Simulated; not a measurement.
Structure relaxation of Ti6O

All numbers below come from DFT PBE, scalar-relativistic, plane waves, PAW. Cutoff 420 eV, Γ-centred k mesh, Gaussian smearing, no spin polarisation in the final step.

The start puts Ti6O on the sites of a reported CaB6 cell (Pm-3m, No. 221), with O in place of Ca, Ti in place of B, at a guessed volume.

```
CELL_PARAMETERS angstrom
4.79071 0.00000 0.00000
0.00000 4.79071 0.00000
0.00000 0.00000 4.79071
ATOMIC_POSITIONS crystal
Ti 0.50000 0.50000 0.20000
Ti 0.50000 0.50000 0.80000
Ti 0.20000 0.50000 0.50000
Ti 0.80000 0.50000 0.50000
Ti 0.50000 0.20000 0.50000
Ti 0.50000 0.80000 0.50000
O 0.00000 0.00000 0.00000
```

Steps on the 4×4×4 mesh (7 atoms). 10 of 11 steps are shown, and the free energy counts from the last. Trial steps that were taken back and renewals of the plane-wave basis can be among the rows.

| step | ΔF (meV/atom) | V (Å³/atom) | P (GPa) | largest force component (eV/Å) |
| --- | --- | --- | --- | --- |
| 1 | 1860.7 | 15.71 | 61.35 | 8.565 |
| 2 | 914.3 | 18.13 | 36.08 | 4.362 |
| 3 | 374.1 | 20.81 | 16.86 | 1.643 |
| 4 | 169.9 | 23.73 | 3.24 | 0.661 |
| 5 | 155.9 | 24.64 | -0.25 | 0.312 |
| 6 | 155.0 | 24.70 | -0.45 | 0.205 |
| 7 | 154.0 | 24.57 | 0.16 | 0.041 |
| 9 | 53.8 | 24.61 | 5.66 | 0.062 |
| 10 | 3.2 | 27.93 | 0.08 | 0.038 |
| 11 | 0.0 | 27.93 | 0.12 | 0.038 |

A final relaxation ran on a 8×8×8 mesh. The relaxed crystal, Pm-3m (No. 221):

```
Ti O
1.0
     5.81653    0.00000    0.00000
     0.00000    5.81653    0.00000
     0.00000    0.00000    5.81653
Ti O
6 1
Direct
  0.50000 0.50000 0.17164
  0.50000 0.50000 0.82836
  0.17164 0.50000 0.50000
  0.82836 0.50000 0.50000
  0.50000 0.17164 0.50000
  0.50000 0.82836 0.50000
  0.00000 0.00000 0.00000
```

| Quantity | Value |
| --- | --- |
| Volume per atom | 28.11 Å³ |
| Density | 2.56 g/cm³ |
| Energy over the elements | 2.47 eV/atom |
| Gap on the 8×8×8 mesh | 0 eV (a metal) |

Energies over the elements count from the elements' standard structures at the same level (O₂ as a molecule), with no empirical corrections.

The final run used a 8×8×8 mesh on its 7-atom cell and 0.10 eV smearing. For metals, differences of a few meV/atom aren't resolved.

A structure relaxed within its symmetry needn't be a true minimum.

Cost: 3 runs of about 4.5 core-minutes in all, on Arm Neoverse V2 (shared hosts).